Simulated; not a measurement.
Crystal: BIr.

```xyz
2
Lattice="2.7359 0.0000 0.0000 0.0000 2.7359 0.0000 0.0000 0.0000 2.7359" Properties=species:S:1:pos:R:3 pbc="T T T"
B     1.3680    1.3680    1.3680
Ir    0.0000    0.0000    0.0000
```

The cell was built by a generator and needn't be a form met in nature.

| Item | Value |
| --- | --- |
| Program | unnamed code |
| Task | relaxation of cell and atoms |
| Functional | LDA |
| Potentials or basis | built-in PAW |
| Cutoff | 420 eV (not typed: the program's choice for these potentials) |
| k mesh | 10 × 10 × 10 |
| Occupations | fermi-dirac, width 0.05 eV |
| Spin | no spin polarisation |
| Hubbard terms | Ir d U = 3 eV |

At the start: volume 10.24 Å³/atom.

**Question.** How do energy, volume and symmetry change on relaxing?

**Answer.** It ends after 5 steps and the volume is 9.85 Å³/atom (-3.8 %); space group Pm-3m (No. 221, to 0.05 Å).

Step by step:
| step | energy change (eV) | largest force (eV/Å) | volume (Å³) |
| --- | --- | --- | --- |
| 1 | 0.0000 | 0.0000 | 20.48 |
| 2 | -0.0221 | 0.0000 | 19.22 |
| 3 | -0.0353 | 0.0000 | 19.72 |
| 4 | -0.0354 | 0.0000 | 19.69 |
| 5 | -0.0348 | 0.0000 | 19.69 |

Final structure:
```xyz
2
Lattice="2.7004 0.0000 0.0000 0.0000 2.7004 0.0000 0.0000 0.0000 2.7004" Properties=species:S:1:pos:R:3 pbc="T T T"
B     1.3502    1.3502    1.3502
Ir    0.0000    0.0000    0.0000
```

Caveat: the plane-wave basis is chosen anew once the cell has moved, so the energies of steps on either side of that aren't comparable; U without spin polarisation on a metal has little footing; the PAW data sets come from PBE, with cores solved anew for the run's functional, which leaves a small shift of forces and pressure; the U is typed as a test and isn't derived for this compound.

Cost: the LDA+U cell relaxation behind this (2 atoms in its input) took 4.6 s of wall time on 2 threads of Arm Neoverse V2, with a peak memory of 0.3 GiB. Command: `dft run input.yaml --threads 2 --pin off --max-ram 5632MiB --backend cpu --events-out ev --progress --plain --runs-dir out`. The host was shared, so the time is rough. The program was a development build.
